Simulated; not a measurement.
LiLaO2 as one 4-atom ordering (P4/mmm) on the rocksalt lattice, relaxed with r2SCAN. It is tetragonal, P4/mmm (No. 123); conventional cell a = 3.557 Å, c = 4.592 Å, 14.53 Å³ an atom. Around Li lie 6 O at 2.30–2.52 Å; around O lie 2 Li at 2.30 Å and 4 La at 2.52 Å; around La lie 6 O at 2.30–2.52 Å; around O lie 2 La at 2.30 Å and 4 Li at 2.52 Å.

The axes x, y and z are those of this cell:
```yaml
crystal:
  lattice:
    - [3.55728, 0.00000, 0.00000]
    - [0.00000, 3.55728, 0.00000]
    - [0.00000, 0.00000, 4.59249]
  atoms:
    - { symbol: Li, position: [0.00000, 0.00000, 0.00000] }
    - { symbol: O, position: [0.00000, 0.00000, 0.50000] }
    - { symbol: La, position: [0.50000, 0.50000, 0.50000] }
    - { symbol: O, position: [0.50000, 0.50000, 0.00000] }
```

Unstrained: The PBE gap is indirect, 1.411 eV (M to Γ), below the direct gap of 1.490 eV at Γ. r2SCAN gives an indirect gap of 1.759 eV, from M to Γ; the least direct gap is 1.838 eV at Γ. The HSE06 gap is indirect, 2.645 eV (M to Γ), below the direct gap of 2.739 eV at Γ. Meshes: PBE 8×8×6, r2SCAN 8×8×6, HSE06 6×6×4. Strains are changes of length per length. After each strain the atoms were relaxed again with r2SCAN within the symmetry that the strain leaves, so tilts or polar shifts that break it weren't tested; points keep the names that they have in the unstrained zone. Spin-unpolarised throughout. Whether this structure exists isn't addressed.

Problem. Apply isotropic -2.41 % on every length. How far does the gap move, against the unstrained cell?

Solution. PBE: the gap goes from 1.411 to 1.167 eV (-0.244 eV). r2SCAN: the gap goes from 1.759 to 1.520 eV (-0.239 eV). HSE06: the gap goes from 2.645 to 2.405 eV (-0.240 eV). The r2SCAN energy rises by 30.0 meV an atom.

Problem. Apply biaxial +1.77 % in x and y, z held. How far does the gap move, against the unstrained cell?

Solution. PBE: the gap goes from 1.411 to 1.533 eV (+0.122 eV). r2SCAN: the gap goes from 1.759 to 1.875 eV (+0.116 eV). HSE06: the gap goes from 2.645 to 2.763 eV (+0.118 eV). The r2SCAN energy rises by 6.5 meV an atom.

The runs are scalar-relativistic, without spin-orbit coupling.

The meshes of the hybrids are coarse, so their gaps aren't converged to the digits shown.

Cost: 12 timed runs behind this (inputs of 4 atoms) took 1.3 to 77 s of wall time each (median 11 s), on 2 to 4 threads (processor not recorded). For example: PBE single point (2 runs), 1.3 to 1.5 s each on 4 threads; PBE band structure, 3.4 s on 2 threads; r2SCAN single point (3 runs), 3.7 to 5.6 s each on 2 to 4 threads; r2SCAN relaxation, 17 s on 2 threads; PBE relaxation, 21 s on 2 threads; HSE06 single point (3 runs), 50 to 77 s each on 2 to 4 threads. Launch command of the longest: `dft run input.yaml --threads 2 --pin off --max-ram 2211MiB --backend cpu --events-out ev --progress --plain --runs-dir out`. Each time covers all that its run computed. The program was a development build.
